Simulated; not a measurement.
**AlNi: how the settings move a single-point run**

How sensitive is a single-point run of AlNi to its settings? A reference run comes first, then one run with altered input.

Program: an electronic-structure code. Level of theory: reference: DFT, PBE, PAW with the program's default frozen-core files, scalar-relativistic. These are calculated values, not measurements.

**1. The system as given**

It takes space group Pm-3m (No. 221, cubic). Conventional cell: a = 2.881 Å, b = 2.881 Å, c = 2.881 Å, α = 90.00°, β = 90.00°, γ = 90.00°. Al (site symmetry m-3m) has 8 Ni at 2.50 Å as nearest neighbours. Ni (site symmetry m-3m) has 8 Al at 2.50 Å as nearest neighbours.

Structure file:

```
CELL_PARAMETERS angstrom
2.88100 0.00000 0.00000
0.00000 2.88100 0.00000
0.00000 0.00000 2.88100
ATOMIC_POSITIONS crystal
Al 0.00000 0.00000 0.00000
Ni 0.50000 0.50000 0.50000
```

**2. Reference**

Input file input.yaml:

```yaml
crystal:
  lattice:
    - [2.881, 0.0, 0.0]
    - [0.0, 2.881, 0.0]
    - [0.0, 0.0, 2.881]
  atoms:
    - { symbol: Al, position: [0.0, 0.0, 0.0] }
    - { symbol: Ni, position: [0.5, 0.5, 0.5], spin: 1.5 }
magnetization:
  spin_polarized: true
kpoints:
  mp_grid: { grid: [14, 14, 14] }
scf:
  occupations: { method: fermi_dirac, width: 0.03 }
hamiltonian:
  xc: pbe
  pseudopotentials: { kind: paw }
output:
  forces: true
  stress: true
  eigenvalues: true
  efg: { contact_densities: true }
  write_density: true
  write_potential: true
  elf: true
  volumetric_format: npy
basis:
  ecutwfc: 500
```

On the command line:

```sh
dft run input.yaml --threads 1 --pin off --max-ram 3072MiB --backend cpu --events-out ev --progress --plain --runs-dir out
```

**3. Variant: dispersion d3bjatm, hubbard.sites [{species: Ni, l: d, u_eff: 3.0}], hubbard.double_counting amf**

input.yaml: that of step 2 with these lines changed.

```diff
@@ -17,2 +17,4 @@
   pseudopotentials: { kind: paw }
+  dispersion: d3bjatm
+  hubbard: { sites: [{ species: Ni, l: d, u_eff: 3.0 }], double_counting: amf }
 output:
```

What does the calculation give? Wanted: for each run, ending; energy change; pressure; gap; force.

The runs gave:

```csv
run,ending,energy change,pressure (GPa),gap (eV),force (eV/Å),cycles,time
reference,converged,0,2.1,0.00,0.00,11,6.5 s
"1: dispersion d3bjatm, hubbard.sites [{species: Ni, l: d, u_eff: 3.0}], hubbard.double_counting amf",converged,-401.6 meV/atom (U changed: no physical gain or loss) (offset of the dispersion model),-3.0,0.00,0.00,17,10 s
```

Residual by cycle in the longest SCF loop of each run; runs are numbered as in the table. The quantity is the density residual dr2, in eV.

```csv
cycle,reference,run 1
1,0.593,2.51
2,0.444,0.253
4,0.0587,0.0119
5,0.00538,9.5e-4
7,4.0e-6,2.9e-5
8,5.6e-7,5.2e-5
10,1.5e-9,3.3e-4
11,3.1e-10,6.0e-5
13,-,5.8e-6
14,-,6.5e-8
16,-,2.1e-10
17,-,1.9e-13
```

What this shows: The energy moves by -401.6 meV/atom, nearly all of it the dispersion term itself (-401.5 meV/atom); that offset belongs to the model and is no gain or loss of stability; the pressure goes from 2.1 to -3.0 GPa. A changed U is a change of model: its shifts are not errors of convergence.

**Sources of the measured values.**

The values below are compiled ones for bulk nickel aluminide in the ordered CsCl-type (B2) structure, space group Pm-3m. This phase exists over a range of several atomic per cent about the equiatomic composition, and its cell size and density vary with the nickel content, so the figures are not fine tests of a calculation on stoichiometric NiAl.

Measurements of the cubic cell give a = 2.881 Å [5] and, to fewer figures, 2.88 Å [6]. A third value, 2.865 Å [4], is old and clearly too small for stoichiometric NiAl; 2.881 Å also lies slightly below the modern stoichiometric value.

Density determinations give 5.85 g/cm³ [3], 5.86 g/cm³ [7] and 5.9 g/cm³ [8]. An ideal stoichiometric crystal with the usual cell would have a density of about 5.9 g/cm³.

Elastic measurements give a Young's modulus of 184 GPa at room temperature [2], and the same figure is listed for 20 °C [3]; the two entries may go back to one measurement. An elastic modulus of 293 GPa [1] is unusual, being about half as large again as the accepted polycrystalline value of roughly 190 GPa. Single crystals of NiAl are strongly anisotropic, so a calculated modulus should be averaged over orientations before it is compared with 184 GPa. Thermal softening places the room-temperature modulus somewhat below that of the static lattice.

Sources

[1] a printed reference work, on brazing of ceramics and intermetallic compounds
[2] a printed reference work, on mechanical alloying synthesis of intermetallic compounds
[3] a printed reference work, on stiffness and oxidation resistance of intermetallic compounds
[4] a printed reference work, on lattice parameters of common binary compounds
[5] a printed reference work, on crystal structures of wurtzite, nickel arsenide, caesium chloride compounds
[6] a printed reference work, on crystal lattice parameters listed by structure type
[7] a printed reference work, on refractory metal alloys and structural intermetallic compounds
[8] a printed reference work, on intermetallics and metal matrix composite materials

Timing: of two timed runs behind this (inputs of 2 atoms), the shorter took 6.5 s of wall time and the longer 10 s, on one thread of Intel Xeon 6975P-C (Granite Rapids). The hosts were shared with other jobs. The program was a development build.
